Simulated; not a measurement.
# Calculated ²³Na nuclear quadrupole resonance for Na2CaMgP2O8

Cell: a structure deposited in the COD, ions relaxed with PBE at fixed cell.

Space group P-3m1 (No. 164); a = 5.3090, c = 7.2370 Å, γ = 120.00°.

```
site  Wyckoff  site symmetry       x       y       z
  Na       2d            3m.  0.3333  0.6667  0.6961
  Ca       1b           -3m.  0.0000  0.0000  0.5000
  Mg       1a           -3m.  0.0000  0.0000  0.0000
   P       2d            3m.  0.3333  0.6667  0.1942
  O7       2d            3m.  0.3333  0.6667  0.9852
  O9       6i            .m.  0.1738  0.8262  0.2703
```

One atom of each set is listed.

Level of theory: DFT, r2SCAN, plane waves and PAW (field gradients read without the response of the frozen cores, which leaves them typically 4 to 6 % off), scalar-relativistic, 500 eV cutoff, Γ-centred 5×5×3 k-points, Fermi–Dirac smearing 0.02 eV.

²³Na: I = 3/2, Q = 104.0 mb (year-2017 value). Static lattice, zero field.

Task: Predict the zero-field ²³Na lines of each site.

Result: For I = 3/2 there is one line, ν = (|C_Q|/2)(1 + η²/3)^½.

```json
{"site": "Na", "atoms": "2", "V_zz (10²¹ V/m²)": "-0.68", "C_Q (MHz)": "-1.70", "η": "0.00", "line frequencies (MHz)": "0.851"}
```

An axis of threefold or higher order runs through Na, so V_zz lies along it and η is zero.

At this cell the r2SCAN pressure is -5 GPa (principal stresses up to 9 GPa in size), so with r2SCAN the cell would shrink if it were relaxed. The entry's cell may itself be off. The largest force is 0.6 eV/Å, so the atoms aren't at the calculated equilibrium and relaxing them would move these values. The database positions were far from equilibrium, so the relaxed structure may not be the compound's real one.

Time and hardware: the run behind this (14 atoms in its input) needed 21 s of wall time on one thread of Intel Xeon Platinum 8488C (Sapphire Rapids), with a peak memory of 0.89 GiB. Launch command: `dft run input.yaml --threads 1 --pin off --max-ram 3072MiB --backend cpu --events-out ev --progress --plain --runs-dir out`. The host was shared with other jobs. The program was a development build.
